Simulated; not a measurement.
Theory: DFT PBE, scalar-relativistic, plane waves, PAW. Settings: cutoff 420 eV, Γ-centred meshes spaced at most about 0.3 Å⁻¹, and about 0.25 Å⁻¹ or finer for metals (2π included), Gaussian smearing. No spin polarisation in the final relaxations.

Temperature and zero-point effects are left out.

Two relaxed structures of MgNi₂S₃:

A. Space group P-3m1 (No. 164), trigonal, a = 3.496 Å, c = 8.335 Å. Mg is surrounded by 6 S at 2.59 Å; Ni has 6 S at 2.34–2.43 Å; S on a site of symmetry 3m is surrounded by 3 Ni at 2.34 Å and 3 Mg at 2.59 Å; around S on a site of symmetry -3m lie 6 Ni at 2.43 Å.

B. Space group P6_3/mmc (No. 194), hexagonal, a = 3.537 Å, c = 16.455 Å. Mg is surrounded by 6 S at 2.59 Å and 2 Ni at 2.83 Å; around Ni lie 6 S at 2.38–2.41 Å, 1 Ni at 2.58 Å and 1 Mg at 2.83 Å; around S on a site of symmetry -6m2 lie 6 Ni at 2.41 Å; around S on a site of symmetry 3m lie 3 Ni at 2.38 Å and 3 Mg at 2.59 Å.

Task: Which is lower in energy, and by how much?

Result: B is lower, by 26 meV/atom. A has Mg and Ni ordered on rock salt sites, space group P-3m1 (No. 164), 14.7 Å³/atom and no gap on its mesh; B has Mg and Ni ordered on nickel arsenide sites, space group P6_3/mmc (No. 194), 14.9 Å³/atom and no gap. Both come from invented guesses.

No Hubbard U is applied to the 3d shell of Ni. Trial moments died out on the coarse mesh in P-3m1 and P6_3/mmc; another magnetic start might hold. With atoms moved at random, P-3m1 came back. Other cells relaxed within their symmetry can be saddle points.

Wall times with 6 to 12 atoms in the input, where recorded: PBE single point (2 runs), 3.9 to 8.1 s each; PBE cell relaxation (2 runs), 39 to 57 s each. They ran on one thread of AMD EPYC 9B45 (Zen 5). Launch command: `dft run input.yaml --threads 1 --pin off --max-ram 2560MiB --backend cpu --events-out ev --progress --plain --runs-dir out`. The times give a sense of scale, and aren't a controlled comparison. The hosts were shared, and the program was a development build.
